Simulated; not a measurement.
# Charge transition levels of Co started on an In site in bixbyite In2O3 (first site at 0.250, 0.250, 0.250 in fractions of the cell)

Supercell of 80 atoms (a = 10.161 Å, b = 10.161 Å, c = 10.161 Å, α = 90.00°, β = 90.00°, γ = 90.00°), the single k point (¼, ¼, ¼) without its symmetry partners, the program with PAW and plane waves, without spin–orbit coupling. Each charge state was relaxed with PBEsol; other functionals are single points on PBEsol atoms; where several starts ran, each row takes the lowest. The valence top and gap of the host come from its small cell on a dense mesh, with the band extrema sought between the mesh points, lined up by the mean potential. Energies hold the monopole and alignment terms (assumed dielectric constant 9) and put the Fermi level at the host's valence top.

PBEsol (host gap 1.04 eV):

| charge | energy less that of q = +1 (eV) | moment (μB) | nearest atoms to the placed atom or the middle of the vacant sites (Å) |
| --- | --- | --- | --- |
| +1 | 0.000 | 1.0 | O 1.93, O 1.93, O 1.93, O 1.93, O 1.93, O 1.93 |
| 0* | 0.641 | 0 (no spin) | O 1.97, O 1.97, O 1.97, O 1.97, O 1.97, O 1.97 |
| −1* | 3.059 | 3.1 | O 2.12, O 2.12, O 2.12, O 2.12, O 2.12, O 2.12 |

Task: Where do the PBEsol transition levels lie? A level (q/q′) is [E(q′) − E(q)]/(q − q′).

Result: Among the charges computed, from the valence top: (+1/0) at 0.64 eV (with a starred state); (0/−1) at 2.42 eV (with a starred state), above the gap.

r²SCAN (host gap 1.65 eV):

```csv
charge,energy less that of q = +1 (eV),moment (μB),nearest atoms to the placed atom or the middle of the vacant sites (Å)
+1,0.000,1.0,"O 1.93, O 1.93, O 1.93, O 1.93, O 1.93, O 1.93"
0,0.682,0 (no spin),"O 1.97, O 1.97, O 1.97, O 1.97, O 1.97, O 1.97"
−1,2.648,3.0,"O 2.12, O 2.12, O 2.12, O 2.12, O 2.12, O 2.12"
```

Task: Where do the r²SCAN transition levels lie? A level (q/q′) is [E(q′) − E(q)]/(q − q′).

Result: Among the charges computed, from the valence top: (+1/0) at 0.68 eV; (0/−1) at 1.97 eV, above the gap.

* the charge sits partly or wholly in a band of the host, so this cell can't place a level with this state, and a match or miss with it says little.

A level within a few tenths of an eV of an edge may be shallow, or near the edge only because that functional's gap is too small. A cell of this size at one k point can't place a shallow carrier.

Semilocal functionals tend to spread a hole or an electron that a hybrid traps.

By PBEsol the host's top filled band at this k point lies 0.03 eV below the valence top and its lowest empty band 1.07 eV above the conduction edge. A charge in those bands shifts the levels by as much, and the point-charge term doesn't apply to it.

A level outside the gap means that one of its two charge states isn't stable for a Fermi level in the gap, in this cell.

In r²SCAN the (+1/0) level lies somewhat below mid-gap, making Co on this site a deep donor. In ionic terms the step is Co(IV)/Co(III), so for Fermi levels from there up to the conduction edge the isovalent Co(III) is favoured among the charges computed. The moment of 1.0 μB in the +1 state fits low-spin d⁵, and that of 3.0 μB in the −1 state fits high-spin d⁷.

These fillings probably also explain the Co–O distances. Removing a weakly π-antibonding t2g electron from Co(III) shortens them only slightly, whereas high-spin Co(II) has two electrons in σ-antibonding eg orbitals, which push the oxygens outward. The (0/−1) level above the gap gives no support for Co as an acceptor, though it doesn't firmly exclude one.

The closed shell of neutral Co was imposed, not found. Were a high-spin d⁶ state lower in energy on this roomy In site, (+1/0) would move down and (0/−1) up.

Wall time of the runs, where recorded: PBEsol single point (5 runs), 2.1 to 18 s each on 2 to 8 threads, plus one NVIDIA GB300 GPU for 3 of the runs; r2SCAN single point (8 runs), 2.5 to 32 s each on 2 to 8 threads, plus one NVIDIA GB200 or GB300 GPU for 6 of the runs; PBEsol relaxation (3 runs, 80 atoms), 5 to 24 s each on one NVIDIA GB200 or GB300 GPU, with 8 threads. They ran on 2 to 8 threads of Arm Neoverse V2 (where recorded), plus one NVIDIA GB200 or GB300 GPU for 12 of the runs. The times give a sense of scale, and aren't a controlled comparison. Some machines were shared with other jobs. The program was a development build.
